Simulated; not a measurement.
## LaSi: energy above given cell and pressure against volume ratio

Plane-wave density functional theory, PAW datasets, Gaussian smearing 0.05 eV: equation of state, the given cell scaled in volume with shape and atoms relaxed at each volume. The results are calculated, by an electronic-structure code.

The cell before it is scaled or strained (space group Pnma, No. 62):
```
LaSi
1.0
      8.4942     0.0000     0.0000
      0.0000     4.0103     0.0000
      0.0000     0.0000     6.0738
La Si
4 4
Direct
  0.82000 0.25000 0.11340
  0.32000 0.25000 0.38660
  0.18000 0.75000 0.88660
  0.68000 0.75000 0.61340
  0.96690 0.25000 0.61590
  0.46690 0.25000 0.88410
  0.03310 0.75000 0.38410
  0.53310 0.75000 0.11590
```

Settings of every row: paw set soft_2; functional r2SCAN; spin treatment none; moment partition spheres; spin axis none; wave cutoff 500 eV; k mesh 4x8x6; symmetry use detected.

Atom hubbard u: 0 on all atoms.

```
row  volume ratio  V (Å³/atom)  energy above given cell (meV per atom)  pressure (GPa)
  1          0.96       24.828                                    9.78           3.128
  2          0.98       25.345                                       ?               ?
  3             1       25.862                                       0           0.018
  4          1.02       26.379                                    2.23          -1.328
  5          1.04       26.897                                     8.6          -2.545
  6          1.07       27.672                                   25.03          -4.156
```

Question: what energy above given cell and pressure should row 2 give?

Worked fit of energy above given cell. Take u = (V_r/V)^(2/3) − 1 with V_r = 26.379 Å³ an atom, which is twice the finite (Eulerian) strain; such expansions in the strain, on which the Birch-Murnaghan equation of state is built, carry the rest volume and the bulk modulus. The shown rows have u = 0.04122, 0.01328, 0, -0.01288, -0.0314. Least squares give energy above given cell = 2.225 − 333.09 × u + 12525.7 × u² meV per atom; a straight line predicts inner rows, each left out in turn, worse (root mean square 8 against 0.013 meV per atom). The rows lie off it by 0.00, -0.01, 0.00, 0.01, 0.00. Its lowest point lies at u = 0.0133, or V = 25.86 Å³ an atom, and the curvature there gives the bulk modulus with shape and atoms relaxed, B = (4/9)(1 + u)² E″(u)/V = 70.8 GPa. The withheld row has u = 0.02702, so the fit gives 2.225 − 333.09 × (0.02702) + 12525.7 × (0.02702)² = 2.37 meV per atom.

The calculation gave 2.35 meV per atom. The fit lies 0.02 meV per atom (0.08 % of the column's range) above it; its largest miss of a shown row is 0.01 meV per atom.

Worked fit of pressure. Take u = (V_r/V)^(2/3) − 1 with V_r = 26.379 Å³ an atom, which is twice the finite (Eulerian) strain; such expansions in the strain, on which the Birch-Murnaghan equation of state is built, carry the rest volume and the bulk modulus. The shown rows have u = 0.04122, 0.01328, 0, -0.01288, -0.0314. Least squares give pressure = −1.3263 + 97.875 × u + 247.22 × u² GPa; a straight line predicts inner rows, each left out in turn, worse (root mean square 0.16 against 0.002 GPa). The rows lie off it by 0.000, 0.001, -0.002, 0.001, 0.000. The pressure vanishes at u = 0.0131, or V = 25.87 Å³ an atom, and there the bulk modulus with shape and atoms relaxed is B = −V dP/dV = (2/3)(1 + u) dP/du = 70.5 GPa. The withheld row has u = 0.02702, so the fit gives −1.3263 + 97.875 × (0.02702) + 247.22 × (0.02702)² = 1.499 GPa.

The calculation gave 1.496 GPa. The fit lies 0.003 GPa (0.041 % of the column's range) above it; its largest miss of a shown row is 0.002 GPa.

Wall times with 8 atoms in the input, where recorded: r2SCAN fixed-volume relaxation (5 runs), 15 to 20 s each; r2SCAN single point, 31 s. They ran on 4 threads of AMD EPYC 9R45 (Zen 5). Launch command: `dft run input.yaml --threads 4 --pin off --max-ram 8192MiB --backend cpu --events-out ev --progress --plain --runs-dir out`. This isn't a like-for-like benchmark. The hosts were shared with other jobs. The program was a development build.
